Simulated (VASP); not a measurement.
# GaAs: band gap, by functional

GaAs, F-43m (no. 216), 2 atoms in the cell.

| Functional | Gap, path and mesh (eV) | Direct gap, path and mesh (eV) | Gap on the mesh (eV) | c of the potential (pure number) | Time (s) |
|---|---|---|---|---|---|
| mBJ (c = 1.0) | 0.72 | 0.72 | 0.72 | 1.000 | 22 |
| mBJ (c = 1.1) | 1.07 | 1.07 | 1.07 | 1.100 | 23 |
| mBJ (c = 1.2) | 1.46 | 1.46 | 1.46 | 1.200 | 24 |
| mBJ (c = 1.3) | 1.87 | 1.87 | 1.87 | 1.300 | 24 |
| mBJ (c = 1.45) | 2.48 | 2.55 | 2.52 | 1.450 | 26 |
| mBJ (c = 1.6) | 3.02 | 3.31 | 3.04 | 1.600 | 30 |

## Input of the first row

INCAR.step1:
```
  PREC = Accurate
  ENCUT = 520
  EDIFF = 1E-5
  ISMEAR = 0
  SIGMA = 0.02
  LREAL = False
  LASPH = True
  GGA_COMPAT = False
  ALGO = Normal
  NELM = 150
  ISIF = 2
  LWAVE = True
  LCHARG = False
  GGA = PE
  NBANDS = 16
  KPAR = 2
```

INCAR.step2:
```
  PREC = Accurate
  ENCUT = 520
  EDIFF = 1E-6
  ISMEAR = 0
  SIGMA = 0.02
  LREAL = False
  LASPH = True
  GGA_COMPAT = False
  ALGO = Normal
  NELM = 300
  ISIF = 0
  LWAVE = False
  LCHARG = False
  ISTART = 1
  METAGGA = MBJ
  CMBJ = 1.0
  NBANDS = 16
  LMIXTAU = True
  KPAR = 2
```

KPOINTS:
```
k-points
0
Gamma
  7 7 7
```

KPOINTS_OPT:
```
path GXWKGLUWLK,UX
10
line-mode
reciprocal
 0.0000000000  0.0000000000  0.0000000000  G
 0.5000000000  0.0000000000  0.5000000000  X

 0.5000000000  0.0000000000  0.5000000000  X
 0.5000000000  0.2500000000  0.7500000000  W

 0.5000000000  0.2500000000  0.7500000000  W
 0.3750000000  0.3750000000  0.7500000000  K

 0.3750000000  0.3750000000  0.7500000000  K
 0.0000000000  0.0000000000  0.0000000000  G

 0.0000000000  0.0000000000  0.0000000000  G
 0.5000000000  0.5000000000  0.5000000000  L

 0.5000000000  0.5000000000  0.5000000000  L
 0.6250000000  0.2500000000  0.6250000000  U

 0.6250000000  0.2500000000  0.6250000000  U
 0.5000000000  0.2500000000  0.7500000000  W

 0.5000000000  0.2500000000  0.7500000000  W
 0.5000000000  0.5000000000  0.5000000000  L

 0.5000000000  0.5000000000  0.5000000000  L
 0.3750000000  0.3750000000  0.7500000000  K

 0.6250000000  0.2500000000  0.6250000000  U
 0.5000000000  0.0000000000  0.5000000000  X
```

POSCAR:
```
GaAs
1.0
    0.0000000000      2.8268500000      2.8268500000
    2.8268500000      0.0000000000      2.8268500000
    2.8268500000      2.8268500000      0.0000000000
As Ga
1 1
Direct
    0.7500000000      0.7500000000      0.7500000000
    0.0000000000      0.0000000000      0.0000000000
```

Commands (each step's output is kept before the next begins):
```
cat potpaw_PBE.64/As/POTCAR potpaw_PBE.64/Ga_d/POTCAR > POTCAR
cp INCAR.step1 INCAR
mpirun -np 2 vasp_std > vasp.out
cp INCAR.step2 INCAR
mpirun -np 2 vasp_std > vasp.out
```

Changes of the last row against the first:
```
(step 2)
- CMBJ = 1.0
+ CMBJ = 1.6
```

VASP 6.6.1 took 22 s on 2 cores (AMD EPYC 9R45 (Zen 5)), a shared host.
